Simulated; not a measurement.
La2Zn5Ge3: reading a single point

```
CELL_PARAMETERS angstrom
7.83274 0.06920 0.01016
-3.85644 6.65291 -0.07500
0.00547 -0.04346 4.14304
ATOMIC_POSITIONS crystal
Zn 0.19295 0.00804 0.00115
Zn 0.81305 0.81595 0.00627
Zn 0.98791 0.17619 0.00998
Ge 0.38194 0.00113 0.48898
Ge 0.62040 0.62238 0.50454
Ge 0.99435 0.37360 0.49369
La 0.33057 0.66233 0.01429
La 0.65998 0.33668 0.99511
Zn 0.71479 0.00359 0.50305
Zn 0.28888 0.28360 0.48989
```

Single point with revPBE, no spin polarisation. Cutoff 420 eV, PAW datasets, 3×3×4 (shifted by 0.5, 0.5, 0 steps) k mesh, fermi-dirac filling (width 0.1 eV).

Question: Describe some of the short contacts.

Answer: Zn–Zn at 2.41 Å: least valence density 0.35 e/Å³ and ELF 0.32 there. Zn–Ge at 2.48 Å: least valence density 0.37 e/Å³ and ELF 0.41 there. La–Ge at 3.10 Å: least valence density 0.21 e/Å³ and ELF 0.24 there. Both are smooth PAW fields, read partly inside the augmentation spheres.

Question: What does the stress say?

Answer: The pressure is 1.5 GPa (compression positive), so with the atoms held at these fractions the cell would first expand. The principal stresses 0.4, 0.9, 3.2 GPa differ, so its shape would change too.

Question: Metal or insulator?

Answer: It is a metal, with about 5 states/eV a cell as the mean within 0.25 eV of the Fermi level, mostly La d (36 %) and Ge p (31 %).

Question: Is it stable against the elements?

Answer: -0.38 eV an atom against the elements' usual phases (free molecules for gases, crystals otherwise, with no correction for O₂ or N₂), so it is bound against them; other compounds may still compete. Relaxing would lower it.

Question: Where is the largest force?

Answer: The largest is on Ge6: 0.63 eV/Å, components (-0.02, 0.40, 0.48). It makes 164° with the line to a nearest neighbour, Zn3 at 2.48 Å, pointing away from it.

Origin: a cell with a point defect, so it need not be a known compound. Caveats: the k mesh is coarse if the cell is a metal; forces of this functional can be a tenth off on these datasets; f levels without a U or exact exchange are poorly placed.

The run behind this (10 atoms in its input) needed 65 s (wall time) on 2 threads of Arm Neoverse N1, with a peak memory of 0.7 GiB. Command: `dft run input.yaml --threads 2 --pin off --max-ram 2560MiB --backend cpu --events-out ev --progress --plain --runs-dir out`. The host was shared, so the time is rough. The program was a development build.
